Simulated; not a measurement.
## Single run: BiClO

Run with:

```bash
dft run input.yaml --threads 1 --pin off --max-ram 2560MiB --backend cpu --events-out ev --progress --plain --runs-dir out
```

input.yaml:

```yaml
crystal:
  lattice:
    - [3.744789, 0.069925, 0.031192]
    - [0.069925, 3.874214, 0.144531]
    - [0.059013, 0.273445, 7.170529]
  atoms:
    - { symbol: O, position: [0.245657, 0.239835, 0.175501] }
    - { symbol: Bi, position: [0.752588, 0.745605, 0.824267] }
    - { symbol: Bi, position: [0.257949, 0.758867, 0.003445] }
    - { symbol: O, position: [0.762237, 0.252493, 0.993877] }
    - { symbol: Cl, position: [0.255594, 0.260119, 0.638447] }
    - { symbol: Cl, position: [0.752938, 0.777927, 0.350432] }
kpoints:
  mp_grid: { grid: [5, 5, 3], shift: [0.5, 0.0, 0.0] }
scf:
  occupations: { method: gaussian, width: 0.0402 }
hamiltonian:
  pseudopotentials: { kind: paw_fr }
  xc: r2scan
total_charge: -1
basis:
  ecutwfc: 500
output:
  forces: true
  stress: true
  eigenvalues: true
magnetization:
  noncollinear: true
  spin_orbit: true
```

Origin of the cell: a cell with a point defect, so it need not be a known compound.

Output (shortened):

```
SCF iter   1: F=—  HF=-28037.060374 eV  Δρ=8.64e-2  dr2=1.44e1  dr2_τ=1.06e-1  dr2_m=0.00e0 (ungated)  |M|=0.00e0 ∫|m|=0.00e0 μB  defer=73
SCF iter   2: F=—  HF=-28035.991994 eV  Δρ=3.35e-2  dr2=2.08e0  dr2_τ=7.85e-2  dr2_m=0.00e0 (ungated)  |M|=0.00e0 ∫|m|=0.00e0 μB  defer=212
SCF iter   3: F=—  HF=-28035.909798 eV  Δρ=2.22e-2  dr2=1.28e0  dr2_τ=4.71e-3  dr2_m=0.00e0 (ungated)  |M|=0.00e0 ∫|m|=0.00e0 μB  defer=218
SCF iter   4: F=—  HF=-28035.786692 eV  Δρ=6.36e-3  dr2=1.06e-1  dr2_τ=9.51e-4  dr2_m=0.00e0 (ungated)  |M|=0.00e0 ∫|m|=0.00e0 μB  defer=218
SCF iter   5: F=—  HF=-28035.779225 eV  Δρ=4.53e-3  dr2=5.46e-2  dr2_τ=7.73e-4  dr2_m=0.00e0 (ungated)  |M|=0.00e0 ∫|m|=0.00e0 μB  defer=224
SCF iter   6: F=—  HF=-28035.773300 eV  Δρ=1.93e-3  dr2=8.91e-3  dr2_τ=9.14e-5  dr2_m=0.00e0 (ungated)  |M|=0.00e0 ∫|m|=0.00e0 μB  defer=224
SCF iter   7: F=—  HF=-28035.772944 eV  Δρ=1.14e-3  dr2=2.73e-3  dr2_τ=2.58e-5  dr2_m=0.00e0 (ungated)  |M|=0.00e0 ∫|m|=0.00e0 μB  defer=224
SCF iter   8: F=—  HF=-28035.772798 eV  Δρ=2.96e-4  dr2=1.60e-4  dr2_τ=5.56e-7  dr2_m=0.00e0 (ungated)  |M|=0.00e0 ∫|m|=0.00e0 μB  defer=224
SCF iter   9: F=—  HF=-28035.772807 eV  Δρ=9.86e-5  dr2=1.47e-5  dr2_τ=1.01e-7  dr2_m=0.00e0 (ungated)  |M|=0.00e0 ∫|m|=0.00e0 μB  defer=224
SCF iter  10: F=—  HF=-28035.772907 eV  Δρ=3.55e-5  dr2=1.55e-6  dr2_τ=2.93e-8  dr2_m=0.00e0 (ungated)  |M|=0.00e0 ∫|m|=0.00e0 μB  defer=224
SCF iter  11: F=—  HF=-28035.772907 eV  Δρ=3.00e-5  dr2=1.27e-6  dr2_τ=2.19e-8  dr2_m=0.00e0 (ungated)  |M|=0.00e0 ∫|m|=0.00e0 μB  defer=224
SCF iter  12: F=—  HF=-28035.772907 eV  Δρ=1.02e-5  dr2=1.29e-7  dr2_τ=6.03e-9  dr2_m=0.00e0 (ungated)  |M|=0.00e0 ∫|m|=0.00e0 μB  defer=224
SCF iter  13: F=-28035.772907 eV  HF=-28035.772907 eV  Δρ=3.51e-6  dr2=2.12e-8  dr2_τ=6.77e-10  dr2_m=0.00e0 (ungated)  |M|=0.00e0 ∫|m|=0.00e0 μB
SCF 1 converged in 13 iterations: F = -28035.772907 eV  dr2 = 2.12e-8
SCF converged after 13 iterations
Magnetization: |M| = 0.0000 μB,  M = (+0.0000, +0.0000, +0.0000) μB
Absolute magnetization: 0.0000 μB (∫|m|)
  site 0: m = (+0.0000, +0.0000, +0.0000) μB, |m| = 0.0000 μB  (R = 0.93 Å)
  site 1: m = (+0.0000, +0.0000, +0.0000) μB, |m| = 0.0000 μB  (R = 0.90 Å)
  site 2: m = (+0.0000, +0.0000, +0.0000) μB, |m| = 0.0000 μB  (R = 0.92 Å)
  site 3: m = (+0.0000, +0.0000, +0.0000) μB, |m| = 0.0000 μB  (R = 0.90 Å)
  site 4: m = (+0.0000, +0.0000, +0.0000) μB, |m| = 0.0000 μB  (R = 1.21 Å)
  site 5: m = (+0.0000, +0.0000, +0.0000) μB, |m| = 0.0000 μB  (R = 1.16 Å)
Free energy (F): -28035.772907 eV
Harris-Foulkes:  -28035.772907 eV  (|F-HF|=5.74e-9)
Internal energy: -28035.766055 eV  (E = F + TS)
E sigma→0 (E₀):  -28035.769481 eV
Entropy (-TS):   -0.006852 eV (-1.142 meV/atom)
Fermi energy:    9.660009 eV
--- Per-component energies (eV) ---
  E_band       = -210.481362
  E_kinetic    = 1315.155651
  E_local      = -5249.412971  (includes V_loc(G=0)·N_el)
  E_nonlocal   = 1287.480548
  E_hartree    = 1929.964658
  E_xc         = -655.610718
  E_vxc        = -819.210389  (∫ρ·V_xc dr)
  E_paw        = -22962.887722  (= ΣΔE_a)
  E_vpaw       = -654.336522  (= ΣTr[D̂ρ^β])
  E_aug_tail   = 0.001567  (compensation charges beyond the density's cutoff)
  E_vtau       = 49.914635  (kinetic-family band-sum trace: ∫τ·v_τ [+ j·A + Jᵃ·Aᵃ] dr)
  E_ewald      = -3701.819911
  E_core_change = 1.362843  (= ΣΔE_core)
  E_smearing   = -0.006852  (= −TS)
  E_deformation_potential = -16.052781  (in the stress; not in F)
  Σ components = -28035.772907   (vs F -28035.772907, Δ=0.00e0)
--- Forces (eV/Å), atoms counted from 1 ---
  atom   1  O      0.178038     0.219281    -0.228908
  atom   2  Bi     3.024786    -1.149857   -16.135857
  atom   3  Bi    -2.980836     1.219132    19.050111
  atom   4  O     -0.248654    -0.135375    -2.032412
  atom   5  Cl     0.025095     0.201165    -0.504832
  atom   6  Cl     0.001567    -0.354351    -0.148046
  max |Σ_I F_I| component: 5.64e-5 eV/Å
--- Stress (GPa, compression-positive) ---
       89.841773       0.093754      -5.274584
        0.093754       2.174596      -0.260593
       -5.274585      -0.260593      36.046428
  P = ⅓ Tr σ = 42.6876 GPa (426.876 kbar)
```

Caveats: charged cell with a uniform background, whose pressure depends on convention; no moments, though an odd count or open d shells may carry them; the given cell is far from equilibrium, with atoms too close or a volume far off; the k mesh is coarse if the cell is a metal.

It ran for 6.5 min on 1 thread of Arm Neoverse N1, on a shared host, peak memory 1.2 GiB, from the program's own first density.
